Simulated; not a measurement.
A strain series on LaN (rocksalt): xy shear, engineering strain (angle)

LaN built on the rocksalt prototype, relaxed with r2SCAN, then strained (xy shear, engineering strain (angle); angles, axes as in the cell below) with the atoms relaxed again within the symmetry that is left. It is cubic, Fm-3m (No. 225); conventional cell a = 5.306 Å, 18.67 Å³ an atom. Around La lie 6 N at 2.65 Å; around N lie 6 La at 2.65 Å. No spin polarisation and no zero-point or thermal motion.

```
CELL_PARAMETERS angstrom
0.00000 2.65276 2.65276
2.65276 0.00000 2.65276
2.65276 2.65276 0.00000
ATOMIC_POSITIONS crystal
La 0.00000 0.00000 0.00000
N 0.50000 0.50000 0.50000
```

Gaps are the least over each mesh (HSE06 6×6×6 when unstrained) and the special points, which keep their unstrained names.

```tsv
strain (%)	gap, HSE06 (eV)	edges, HSE06
-5.97	0.729	X
-0.31	0.786	X
0.0	0.787	X
```

Problem. Estimate the row for a strain of +5.25 %.

Solution.
```tsv
strain (%)	gap, HSE06 (eV)	edges, HSE06
+5.25	0.737	X
```

Spin-orbit coupling is left out.

The meshes of the hybrids are coarse, so their gaps aren't converged to the digits shown.

Time and hardware: 4 timed runs behind this (HSE06 single point; inputs of 2 atoms) took 32 to 56 s of wall time each, on 2 to 4 threads of AMD EPYC 7R43 (Zen 3) or Arm Neoverse V2 (where recorded). Some hosts were shared, so the times are rough. The program was a development build.
